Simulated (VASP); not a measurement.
**MgTe in VASP 6.6.1, relaxation**

INCAR

```
LASPH = .TRUE.
EDIFFG = -5E-3
ISMEAR = 0
IBRION = 2
PREC = Accurate
SIGMA = 0.5
NBANDS = 11
LWAVE = .FALSE.
LREAL = .FALSE.
GGA = PE
ENCUT = 600
MAXMIX = 40
LCHARG = .FALSE.
EDIFF = 1E-7
ISIF = 5
NELM = 79
NSW = 40
```

KPOINTS

```
KPOINTS created by Atomic Simulation Environment
0
Gamma
8 8 8
0 0 0
```

POSCAR

```
Mg Te
 1.0000000000000000
     0.0000000000000000    2.9092229999999999    2.9092229999999999
     2.9092229999999999    0.0000000000000000    2.9092229999999999
     2.9092229999999999    2.9092229999999999    0.0000000000000000
 Mg  Te
   1   1
Cartesian
  0.0000000000000000  0.0000000000000000  0.0000000000000000
  2.9092229999999999  2.9092229999999999  2.9092229999999999
```

The recommended PBE PAW datasets give the neutral cell 8 valence electrons.

Command

```
mpirun -np 1 vasp_std
```

OSZICAR

```
N       E                     dE             d eps       ncg     rms          rms(c)
DAV:   1     0.228878386197E+02    0.22888E+02   -0.33615E+03   638   0.632E+02
DAV:   2    -0.496790867738E+01   -0.27856E+02   -0.26702E+02   805   0.897E+01
DAV:   3    -0.639292969416E+01   -0.14250E+01   -0.14191E+01   807   0.208E+01
DAV:   4    -0.640700161209E+01   -0.14072E-01   -0.14071E-01   752   0.244E+00
DAV:   5    -0.640724162677E+01   -0.24001E-03   -0.24001E-03   763   0.316E-01    0.349E+00
DAV:   6    -0.626054987540E+01    0.14669E+00   -0.20148E-01   683   0.165E+00    0.233E+00
DAV:   7    -0.622800206449E+01    0.32548E-01   -0.16083E-01   689   0.155E+00    0.903E-01
DAV:   8    -0.622755208545E+01    0.44998E-03   -0.80097E-03   698   0.438E-01    0.185E-01
DAV:   9    -0.622757209983E+01   -0.20014E-04   -0.27192E-04   754   0.983E-02    0.719E-02
DAV:  10    -0.622757349849E+01   -0.13987E-05   -0.27873E-05   722   0.261E-02    0.132E-02
DAV:  11    -0.622757494178E+01   -0.14433E-05   -0.37159E-06   755   0.105E-02    0.150E-02
DAV:  12    -0.622757435809E+01    0.58368E-06   -0.11735E-07   697   0.212E-03    0.532E-03
DAV:  13    -0.622757419187E+01    0.16622E-06   -0.27421E-07   653   0.189E-03    0.895E-04
DAV:  14    -0.622757421330E+01   -0.21432E-07   -0.87722E-09   337   0.553E-04
   1 F= -.62275742E+01 E0= -.62213218E+01  d E =-.622757E+01
```

From OUTCAR

```
k-points           NKPTS =     29   k-points in BZ     NKDIM =     29   number of bands    NBANDS=     11

   NELECT =       8.0000    total number of electrons

   dimension x,y,z NGX =    36 NGY =   36 NGZ =   36
   dimension x,y,z NGXF=    72 NGYF=   72 NGZF=   72

  energy-cutoff  :      600.00
  volume of cell :       49.24
      direct lattice vectors                 reciprocal lattice vectors
     0.000000000  2.909223000  2.909223000    -0.171867196  0.171867196  0.171867196
     2.909223000  0.000000000  2.909223000     0.171867196 -0.171867196  0.171867196
     2.909223000  2.909223000  0.000000000     0.171867196  0.171867196 -0.171867196

 k-points in reciprocal lattice and weights: KPOINTS created by Atomic Simulation Env
   0.00000000  0.00000000  0.00000000       0.002
   0.12500000  0.00000000  0.00000000       0.016
   0.25000000  0.00000000  0.00000000       0.016
   0.37500000  0.00000000  0.00000000       0.016
   0.50000000  0.00000000  0.00000000       0.008
   0.12500000  0.12500000  0.00000000       0.012
   0.25000000  0.12500000  0.00000000       0.047
   0.37500000  0.12500000  0.00000000       0.047
   ...

 E-fermi :   5.7078

 k-point     1 :       0.0000    0.0000    0.0000
  band No.  band energies     occupation
      1      -6.5844      2.00000
      2       5.2223      1.83027
      3       5.2223      1.83027
      4       5.2223      1.83027
      5       7.8479      0.00000
      6      11.1647      0.00000
      7      11.1647      0.00000
      8      11.1647      0.00000
      9      13.5291      0.00000
     10      13.5291      0.00000
     11      13.8168      0.00000

 k-point     2 :       0.1250    0.0000    0.0000
  band No.  band energies     occupation
      1      -6.4407      2.00000
      2       3.9617      2.00000
      3       5.1170      1.90528
      4       5.1170      1.90528
      5       8.6795      0.00000
      6      11.0685      0.00000
      7      11.3705      0.00000
      8      11.3705      0.00000
      9      12.2645      0.00000
     10      12.2645      0.00000
     11      13.3821      0.00000

 k-point     3 :       0.2500    0.0000    0.0000
  band No.  band energies     occupation
      1      -6.0454      2.00000
      2       2.0900      2.00000
      3       4.8948      1.97852
      4       4.8948      1.97852
      5       8.8209      0.00000
      6      10.6339      0.00000
      7      10.6339      0.00000
      8      12.0932      0.00000
      9      12.8116      0.00000
     10      12.9755      0.00000
     11      12.9755      0.00000

 k-point     4 :       0.3750    0.0000    0.0000
  band No.  band energies     occupation
      1      -5.5452      2.00000
      2       0.6048      2.00000
      3       4.7065      1.99538
      4       4.7065      1.99538
      5       8.5594      0.00000
      6       9.9265      0.00000
      7       9.9265      0.00000
      8      11.7769      0.00000
      9      14.5567      0.00000
     10      14.6856      0.00000
     11      14.6856      0.00000

 k-point     5 :       0.5000    0.0000    0.0000
  band No.  band energies     occupation
      1      -5.2859      2.00000
      2       0.0059      2.00000
      3       4.6361      1.99756
      4       4.6361      1.99756
      5       8.4561      0.00000
      6       9.6814      0.00000
      7       9.6814      0.00000
      8      11.5479      0.00000
      9      16.0164      0.00000
     10      16.5149      0.00000
     11      16.5149      0.00000

 ...

  Total        1.3341887      1.3341887      1.3341887      0.0000000     -0.0000000      0.0000000
  in kB       43.4077020     43.4077020     43.4077020      0.0000000     -0.0000000      0.0000000
  external PRESSURE =      43.4077020 kB  Pullay stress =       0.0000000 kB

 POSITION                                       TOTAL-FORCE (eV/Angst)
 -----------------------------------------------------------------------------------
      0.00000      0.00000      0.00000         0.000000     -0.000000      0.000000
      2.90922      2.90922      2.90922        -0.000000      0.000000     -0.000000
 -----------------------------------------------------------------------------------
    total drift:                                0.000000      0.000000      0.000000

  FREE ENERGIE OF THE ION-ELECTRON SYSTEM (eV)
  ---------------------------------------------------
  free  energy   TOTEN  =        -6.2275742133 eV

  energy  without entropy=       -6.2150694451  energy(sigma->0) =       -6.22132183
```

It converged. Results: relaxed cell vector lengths 4.114, 4.114, 4.114 Å; relaxed cell volume 49.24 Å³.

These settings aren't sound, so the numbers aren't properties of the crystal.

On sound settings the PBE relaxation ends at 53.25 Å³.

The run took about 22 s on one core of a shared host (Intel Xeon Platinum 8488C) and held 0.2 GiB at most.
